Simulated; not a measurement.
# CuO (Pm-3m): further runs

One crystal, CuO, is run at these levels: PBE; tasks: band structure.

Program: an electronic-structure code. These are calculated values, not measurements. Logs are shortened: lines on timing, memory, paths and dates and some standing lists are left out, and cuts for length are marked.

## (1) The structure

The structure is cubic, space group Pm-3m (No. 221). Conventional cell: a = 2.553 Å, b = 2.553 Å, c = 2.553 Å, α = 90.00°, β = 90.00°, γ = 90.00°. Cu (site symmetry m-3m) is surrounded by 8 O at 2.21 Å. Around O (site symmetry m-3m) lie 8 Cu at 2.21 Å.

Measurements of this composition are mostly on another form, of space group No. 15.

## (2) Band structure, PBE, 7.98 Å³/atom

input.yaml reads:

```yaml
crystal:
  lattice:
    - [2.55255061, 0.0, 0.0]
    - [0.0, 2.55255061, 0.0]
    - [0.0, 0.0, 2.4504485856]
  atoms:
    - { symbol: Cu, position: [0.0, 0.0, 0.0] }
    - { symbol: O, position: [0.5, 0.5, 0.5] }
hamiltonian:
  xc: pbe
  pseudopotentials: { kind: paw }
kpoints:
  mp_grid: { grid: [9, 9, 9] }
  band_path:
    path:
      - [[0.0, 0.0, 0.0], [0.0, 0.5, 0.0], [0.5, 0.5, 0.0], [0.0, 0.0, 0.0], [0.0, 0.0, 0.5], [0.0, 0.5, 0.5], [0.5, 0.5, 0.5], [0.0, 0.0, 0.5]]
      - [[0.0, 0.5, 0.0], [0.0, 0.5, 0.5]]
      - [[0.5, 0.5, 0.0], [0.5, 0.5, 0.5]]
    npoints: 14
scf:
  occupations: { method: fermi_dirac, width: 0.05 }
  n_extra_bands: 6
output:
  forces: true
  stress: true
  eigenvalues: true
  fatbands: true
```

Potentials or basis: built-in PAW.

Command:

```bash
$ dft run input.yaml --threads 2 --pin off --max-ram 5632MiB --backend cpu --events-out ev --progress --plain --runs-dir out
```

The log of the run:

```text
Warning: RAYON_NUM_THREADS=2 ignored (pool sized by the plan → 2); use --threads N
scf.n_extra_bands = 6 over 13 filled bands (N_el = 25.0): the run solves 19 bands
Engine: dft, aarch64-unknown-linux-gnu
Pseudopotentials: kind: paw
Pseudopotential: Cu, paw, valence charge 19, recommended cutoff 420 eV (normal), Cu.paw
Pseudopotential: O, paw, valence charge 6, recommended cutoff 420 eV (normal), O.paw
Functional definition: PBE
  parameter kappa = 0.804
  parameter beta = 0.06672455060314922
  exchange = pbe_x(kappa = kappa, mu = beta*pi^2/3)
  correlation = pbe_c(beta = beta)
Crystal: 2 atoms, lattice volume = 15.966 Å³
Basis set: ecut = 420 eV, 317 PW (Γ), exchange–correlation on 36×36×36 points (8 copies of the dense FFT grid, shifted against one another)
Bands: 19, of which v1, the nominal top of the filled ones, is band 13 counted from 1 (12 counted from 0)
Symmetry: 16 space group operations
Space group: P4/mmm (ITA 123), of the structure as read, at distance tolerance 2.5e-5 Å
k-points: 75 of 729
Non-local potential: Cu, projectors of the file, l = 0: 3, l = 1: 2, l = 2: 3, l = 3: 1
Non-local potential: O, projectors of the file, l = 0: 2, l = 1: 2, l = 2: 1
PAW form: soft (Blöchl's): semilocal exchange-correlation on the pseudo side does not see the compensation charge
PAW one-centre angular grid: Cu, 590 points (default); XC on 64 Gauss nodes
PAW one-centre angular grid: O, 110 points (default); XC on 64 Gauss nodes
Initial density: superposition of atomic densities (neutral atoms: chi_scale 0, normalization atom), corrected by the library's trained network
Initial wavefunctions: pseudopotential atomic-orbital guess
Functional: x = pbe(κ = 0.804, μ = 0.2195149727645171), c = pbe(β = 0.06672455060314922)
SCF iter   1: F=—  HF=-7189.776062 eV  |F-HF|=—  |Δ(HF+E_count)|=         —  Δρ=1.31e-2  dr2=2.05e-2  ethr=1.77e-3  ⟨swp⟩=5.5  Hψ=6049  notcnv=0  defer=28
preconditioner: auto → none  [metal: Δε(μ)=0.006 eV  Ē_g=19.953 eV  σ=0.050 eV  W_gap=0.03  n_scr=6 (ndim 8)  ℏωp=38.3 eV  f_vac=0.000  D(μ)=3.05/eV (n_scr^D=56)  sad-step TF]
SCF iter   2: F=—  HF=-7189.774760 eV  |F-HF|=—  |Δ(HF+E_count)|=   1.30e-3  Δρ=7.31e-3  dr2=8.19e-3  ethr=8.20e-5  ⟨swp⟩=1.8  Hψ=2137  notcnv=0  defer=50
SCF iter   3: F=—  HF=-7189.773745 eV  |F-HF|=—  |Δ(HF+E_count)|=   1.01e-3  Δρ=2.75e-3  dr2=7.80e-4  ethr=3.28e-5  ⟨swp⟩=1.0  Hψ=1334  notcnv=0  defer=50
SCF iter   4: F=—  HF=-7189.773544 eV  |F-HF|=—  |Δ(HF+E_count)|=   2.01e-4  Δρ=3.27e-4  dr2=4.26e-6  ethr=3.12e-6  ⟨swp⟩=2.0  Hψ=1744  notcnv=0  defer=50
SCF iter   5: F=—  HF=-7189.773494 eV  |F-HF|=—  |Δ(HF+E_count)|=   5.01e-5  Δρ=7.61e-5  dr2=3.07e-7  ethr=1.71e-8  ⟨swp⟩=2.0  Hψ=2235  notcnv=0  defer=50
SCF iter   6: F=-7189.773495 eV  HF=-7189.773495 eV  |F-HF|=1.33e-8  |Δ(HF+E_count)|=   2.35e-7  Δρ=2.25e-5  dr2=3.01e-8  ethr=4.00e-10  ⟨swp⟩=7.3  Hψ=6279  notcnv=0
SCF 1 converged in 6 iterations: F = -7189.773495 eV  dr2 = 3.01e-8
NSCF: frozen V_eff on 129 k-points
SCF converged after 6 iterations
Free energy (F): -7189.773495 eV
Harris-Foulkes:  -7189.773495 eV  (|F-HF|=1.33e-8)
Internal energy: -7189.749341 eV  (E = F + TS)
E sigma→0 (E₀):  -7189.761418 eV
Entropy (-TS):   -0.024154 eV (-12.077 meV/atom)
Fermi energy:    16.588302 eV
--- Per-component energies (eV) ---
  E_band       = -314.532328
  E_kinetic    = 474.851936
  E_local      = -4228.207052  (includes V_loc(G=0)·N_el)
  E_nonlocal   = 445.231486
  E_hartree    = 1848.097347
  E_xc         = -162.921106
  E_vxc        = -209.316809  (∫ρ·V_xc dr)
  E_paw        = -1824.153423  (= ΣΔE_a)
  E_vpaw       = -493.282652  (= ΣTr[D̂ρ^β])
  E_aug_tail   = 0.002612  (compensation charges beyond the density's cutoff)
  E_ewald      = -3742.651141
  E_smearing   = -0.024154  (= −TS)
  E_closure    = 0.000000  (closes the sum)
  Σ components = -7189.773495   (vs F -7189.773495, Δ=0.00e0)
--- Forces (eV/Å), atoms counted from 1 ---
  atom   1  Cu    -0.00000000     0.00000000     0.00000000
  atom   2  O      0.00000000    -0.00000000     0.00000000
  max |Σ_I F_I| component: 1.58e-30 eV/Å
--- Stress (GPa, compression-positive) ---
       28.199493       0.000000       0.000000
        0.000000      28.199493       0.000000
        0.000000       0.000000      42.842895
  P = ⅓ Tr σ = 33.0806 GPa (330.806 kbar)
--- Band table (eV; the first three rows and the last of 75) ---
  k-point 0: bands = ["-95.8138", "-53.1767", "-53.1691", "-53.1691", "-4.0069", "12.6123", "12.7273", "14.0977", "14.0977", "14.7265", "14.7331", "14.8208", "14.8208", "18.0607", "32.4810", "33.4772", "37.5794", "37.5794", "38.9928"]
  k-point 1: bands = ["-95.8128", "-53.1878", "-53.1681", "-53.1681", "-3.8386", "12.3124", "12.7734", "13.6745", "13.6745", "14.1052", "14.7445", "15.2979", "15.2979", "18.9233", "32.6044", "32.7734", "37.3768", "37.3768", "39.7919"]
  k-point 2: bands = ["-95.8103", "-53.2158", "-53.1657", "-53.1657", "-3.3758", "10.7533", "12.8917", "13.1213", "13.1213", "14.2333", "14.7737", "15.9977", "15.9977", "20.3122", "30.8992", "32.9723", "36.7235", "36.7235", "42.1338"]
  k-point 74: bands = ["-95.7965", "-53.2563", "-53.2119", "-53.2118", "-0.4155", "9.6450", "9.6556", "9.7975", "15.1934", "15.2862", "16.4934", "16.8476", "16.9063", "23.5957", "24.1115", "24.2173", "32.3966", "39.9119", "39.9600"]
```

Wall time 1.8 s (2 threads of Arm Neoverse V1, shared host); peak memory 0.28 GiB.

What came out:

```
Free energy            : -7189.7735 eV
Pressure               : 33.1 GPa
Band gap on the k mesh : none (metal or under the smearing width)
```

Caveat: the pressure holds a Pulay correction of +0.9 GPa for the finite cutoff; an odd number of electrons without spin polarisation forces a metal; a magnetic or distorted state may lie lower; the run has no spin polarisation; semilocal functionals often make such compounds metallic where correlation or magnetic order opens a gap, which also shifts bond lengths.

## (3) Band structure, PBE, 8.15 Å³/atom

input.yaml: that of step 2 with these lines changed.

```diff
@@ -4,3 +4,3 @@
     - [0.0, 2.55255061, 0.0]
-    - [0.0, 0.0, 2.4504485856]
+    - [0.0, 0.0, 2.5014995978]
   atoms:
@@ -26,2 +26,6 @@
   eigenvalues: true
-  fatbands: true
+  fatbands: false
+  write_density: true
+  write_potential: true
+  elf: true
+  volumetric_format: npy
```

Potentials or basis: built-in PAW.

Command:

```bash
$ dft run input.yaml --threads 2 --pin off --max-ram 5632MiB --backend cpu --events-out ev --progress --plain --runs-dir out
```

Wall time 1.6 s (2 threads of Arm Neoverse V1, shared host); peak memory 0.28 GiB.

It converged, with:

```yaml
Free_energy: -7189.8501 eV
Pressure: 26.6 GPa
Band_gap_on_the_k_mesh: none (metal or under the smearing width)
```

Caveat: the pressure holds a Pulay correction of +0.9 GPa for the finite cutoff; an odd number of electrons without spin polarisation forces a metal; a magnetic or distorted state may lie lower; the run has no spin polarisation; semilocal functionals often make such compounds metallic where correlation or magnetic order opens a gap, which also shifts bond lengths.
